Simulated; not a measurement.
Equation of state of antimony, fcc

All numbers below come from DFT, RPBE, plane waves (420 eV) with PAW, scalar-relativistic. (PAW data from PBE, frozen cores regenerated.)

The cell is scaled uniformly from the relaxed one, with fractional coordinates and shape fixed. Energies are extrapolated to zero smearing, pressures are those at the given smearing. Magnetic state: spin not included.

```tsv
V (Å³/atom)	E − E₀ (meV/atom)	P (GPa)
24.710	87.4	9.35
25.833	36.4	5.57
26.957	8.7	2.56
28.080	-0.1	0.13
29.203	6.6	-1.82
30.326	25.6	-3.37
31.449	54.3	-4.59
```

Problem. Fit a third-order Birch-Murnaghan equation.

Solution. V₀ = 28.12 Å³/atom, B₀ = 54 GPa, B₀′ = 4.4.

Timing: 7 timed runs behind this (RPBE equation of state) took 0.89 to 1.4 s of wall time each (median 0.92 s), on 2 threads (processor not recorded). The program was a development build.
